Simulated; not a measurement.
All numbers below come from DFT PBE, scalar-relativistic, plane waves, PAW. Settings: cutoff 420 eV, Γ-centred meshes spaced at most about 0.3 Å⁻¹, and about 0.25 Å⁻¹ or finer for metals (2π included), Gaussian smearing. No spin polarisation in the final relaxations.

Temperature and zero-point effects are left out.

Two forms of SiTe5 were relaxed alike.

A.

Space group P6/mmm (No. 191). a = 5.552 Å, b = 5.552 Å, c = 6.317 Å, α = 90.00°, β = 90.00°, γ = 120.00°
```json
{"atom": "Si", "site": "1b", "symmetry": "6/mmm", "x": "0.0000", "y": "0.0000", "z": "0.5000"}
{"atom": "Te", "site": "4h", "symmetry": "3m.", "x": "0.3333", "y": "0.6667", "z": "0.2741"}
{"atom": "Te", "site": "1a", "symmetry": "6/mmm", "x": "0.0000", "y": "0.0000", "z": "0.0000"}
```

B.

Space group P-6m2 (No. 187). a = 3.921 Å, b = 3.921 Å, c = 12.908 Å, α = 90.00°, β = 90.00°, γ = 120.00°
```csv
atom,site,symmetry,x,y,z
Si,1e,-6m2,0.6667,0.3333,0.0000
Te,2g,3m.,0.0000,0.0000,0.8620
Te,2i,3m.,0.6667,0.3333,0.6706
Te,1b,-6m2,0.0000,0.0000,0.5000
```

**Question.** Which would you expect to be lower, and how large is the difference?

**Answer.** B is lower, by 230 meV/atom. A has space group P6/mmm (No. 191), 28.1 Å³/atom and no gap on its mesh; B has space group P-6m2 (No. 187), 28.6 Å³/atom and no gap. Counting Te atoms around Si (those within 1.25 times the shortest such distance or 1.15 times the sum of covalent radii; a plus sign parts nearer from farther groups; the shortest distance is added where it is long for a bond), A has Si 2+12 from 3.2 Å and B has Si 6. A holds Te–Te pairs (shortest 2.85 Å); in B the shortest Te–Te distance is 3.16 Å, near bonding range too. Even the lower one lies +0.24 eV/atom against the reference forms of the elements (uncorrected), so neither is stable at this level. In A, Si is surrounded by 2 Te at 3.16 Å and 12 Te at 3.51 Å; Te on a site of symmetry 3m has 1 Te at 2.85 Å, 3 Te at 3.21 Å, 1 Te at 3.46 Å, 3 Si at 3.51 Å and 3 Te at 3.64 Å; around Te on a site of symmetry 6/mmm lie 2 Si at 3.16 Å and 12 Te at 3.64 Å. In B, Si is surrounded by 6 Te at 2.88 Å; Te on a site of symmetry 3m has 3 Si at 2.88 Å and 3 Te at 3.35 Å; around Te on a second site of symmetry 3m lie 3 Te at 3.16 Å and 3 Te at 3.35 Å; 1 more site not described. Both come from invented guesses.

These runs have no spin–orbit coupling, which can matter for Te. Cells relaxed within their symmetry can be saddle points.

Timing: of two of the runs behind this (PBE cell relaxation; inputs of 6 atoms), the shorter took 2.2 min of wall time and the longer 5.2 min, on one thread of Arm Neoverse V2. Launch command: `dft run input.yaml --threads 1 --pin off --max-ram 2560MiB --backend cpu --events-out ev --progress --plain --runs-dir out`. The hosts were shared with other jobs. The program was a development build.
